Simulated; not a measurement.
# YbSi2 (AlB2 type): zero-pressure volume and bulk modulus with revPBE

One table from this session's results is given with a row withheld; the runs are named, their logs left out.

Computed with an electronic-structure code (DFT revPBE, scalar-relativistic, plane waves, PAW, unless a step's input says otherwise).

2 further runs of the same task are left out: 1 that didn't finish, 1 set aside as unsound or not needed.

### The structure to begin with

Symmetry: P6/mmm, No. 191, hexagonal system. Conventional cell: a = 3.946 Å, b = 3.946 Å, c = 3.719 Å, α = 90.00°, β = 90.00°, γ = 120.00°. Around Yb (site symmetry 6/mmm) lie 12 Si at 2.94 Å. Si (site symmetry -6m2) is surrounded by 3 Si at 2.28 Å and 6 Yb at 2.94 Å.

As a file:

```
CELL_PARAMETERS angstrom
3.94590 0.00000 0.00000
-1.97295 3.41725 0.00000
0.00000 0.00000 3.71927
ATOMIC_POSITIONS crystal
Yb 0.00000 0.00000 0.00000
Si 0.33333 0.66667 0.50000
Si 0.66667 0.33333 0.50000
```

At PBE, an earlier run found 9.00 GPa for this cell of 16.717 Å³/atom (8×8×6 mesh), a metal on this mesh. The cell is compressed at this level.

Set-up of the first run:

input.yaml

```yaml
crystal:
  lattice:
    - [3.9458968748, 1.0e-10, 0.0]
    - [-1.9729484375, 3.4172469342, 0.0]
    - [0.0, 0.0, 3.7192682588]
  atoms:
    - { symbol: Yb, position: [0.0, 0.0, 0.0] }
    - { symbol: Si, position: [0.3333333333, 0.6666666667, 0.5] }
    - { symbol: Si, position: [0.6666666667, 0.3333333333, 0.5] }
basis:
  ecutwfc: 420
  ecutrho_ratio: 4
kpoints:
  mp_grid: { grid: [8, 8, 6] }
hamiltonian:
  xc: revpbe
scf:
  occupations: { method: gaussian, width: 0.05 }
output:
  forces: true
  stress: true
  eigenvalues: true
relax:
  f_tol: 0.02
  max_steps: 40
  cell: { stress_tol: 0.2, fix: [volume] }
```

Started as:

```sh
dft run input.yaml --threads 4 --pin off --max-ram 6144MiB --backend cpu --events-out ev --progress --plain --runs-dir out
```

Among the steps run: At the given cell; Stepping to 17.945 Å³/atom; Stepping to 18.939 Å³/atom; Stepping to 18.999 Å³/atom; Volume × 0.98 of the new zero; Volume × 1.02 of the new zero; Volume × 0.96 of the new zero; Volume × 1.04 of the new zero.

One table of the session follows, with a row left open; its other results are not shown here.

It belongs to the step «Energy and pressure against volume». 

```
volume (Å³/atom)  energy (meV/atom)  pressure (GPa)
          18.239               6.51            2.79
          18.619                  ?               ?
          18.999               0.00            0.05
          19.379               1.13           -1.01
          19.759               4.72           -2.07
```

Estimate the missing values for volume (Å³/atom) = 18.619.

Worked estimate for «energy (meV/atom)». A straight line through the neighbours (18.239, 6.51) and (18.999, 0.00) gives 6.51 + (0.00 − 6.51) × (18.619 − 18.239) / (18.999 − 18.239) = 3.25; a parabola fitted to 3 rows on both sides gives 1.79.

The run gave: energy (meV/atom): 1.62; pressure (GPa): 1.35. In «energy (meV/atom)» the line misses by +1.63 and the parabola by +0.17.

Wall-clock times with 3 atoms in the input, where recorded: revPBE fixed-volume relaxation (8 runs), 2.2 to 4 s each; PBE fixed-volume relaxation, 6.2 s. They ran on 4 threads of Arm Neoverse V1. The times give a sense of scale, and aren't a controlled comparison. The hosts were shared, so the times are rough. The program was a development build.
